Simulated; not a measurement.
Method: DFT PBE, scalar-relativistic, plane waves, PAW. Settings: cutoff 420 eV, Γ-centred meshes spaced at most about 0.3 Å⁻¹, and about 0.25 Å⁻¹ or finer for metals (2π included), Gaussian smearing. No spin polarisation.

These are static total energies at zero pressure.

Two forms of Sn₃As₂ were relaxed alike.

A.

```yaml
crystal:
  lattice:
    - [4.26347, 0.00000, 0.00000]
    - [0.00000, 4.26347, 0.00000]
    - [0.00000, 0.00000, 7.52910]
  atoms:
    - { symbol: Sn, position: [0.00000, 0.50000, 0.33674] }
    - { symbol: Sn, position: [0.50000, 0.00000, 0.66326] }
    - { symbol: Sn, position: [0.50000, 0.50000, 0.00000] }
    - { symbol: As, position: [0.50000, 0.00000, 0.28627] }
    - { symbol: As, position: [0.00000, 0.50000, 0.71373] }
```

B.

```yaml
crystal:
  lattice:
    - [4.13937, 0.00000, 0.00000]
    - [-2.06969, 3.58480, 0.00000]
    - [0.00000, 0.00000, 19.73977]
  atoms:
    - { symbol: Sn, position: [0.33333, 0.66667, 0.83310] }
    - { symbol: Sn, position: [0.66667, 0.33333, 0.33310] }
    - { symbol: Sn, position: [0.66667, 0.33333, 0.16690] }
    - { symbol: Sn, position: [0.33333, 0.66667, 0.66690] }
    - { symbol: Sn, position: [0.00000, 0.00000, 0.00000] }
    - { symbol: Sn, position: [0.00000, 0.00000, 0.50000] }
    - { symbol: As, position: [0.66667, 0.33333, 0.90817] }
    - { symbol: As, position: [0.33333, 0.66667, 0.40817] }
    - { symbol: As, position: [0.66667, 0.33333, 0.59183] }
    - { symbol: As, position: [0.33333, 0.66667, 0.09183] }
```

Problem. Which would you expect to be lower, and how large is the difference?

Solution. B is lower, by 52 meV/atom. A has space group P-4m2 (No. 115), 27.4 Å³/atom and no gap on its mesh; B has space group P6_3/mmc (No. 194), 29.3 Å³/atom and no gap. Counting As atoms around Sn (those within 1.25 times the shortest such distance or 1.15 times the sum of covalent radii; a slash parts the counts of unlike sites), A has Sn 4/5 and B has Sn 3/6. The lower one is the more open, so pressure narrows the difference. In A, Sn on a site of symmetry 2mm has 1 As at 2.84 Å, 4 As at 3.04 Å and 2 Sn at 3.31 Å; around Sn on a site of symmetry -4m2 lie 4 As at 3.03 Å and 4 Sn at 3.31 Å; As has 1 Sn at 2.84 Å and 6 Sn at 3.03–3.04 Å. In B, Sn on a site of symmetry 3m has 3 As at 2.81 Å and 1 Sn at 3.28 Å; around Sn on a site of symmetry -3m lie 6 As at 3.00 Å; As has 3 Sn at 2.81 Å and 3 Sn at 3.00 Å. Both come from invented guesses. The lowest form computed isn't among them: it has the anti-tetradymite type, space group R-3m (No. 166), 26.5 Å³/atom and lies 67 meV/atom below the best shown.

The zero gap of P-4m2, P6_3/mmc may come from the functional, which often closes small gaps. Cells relaxed within their symmetry can be saddle points. Some structure types and database cells were kept out of the candidates from the start, so a known form may be missing.
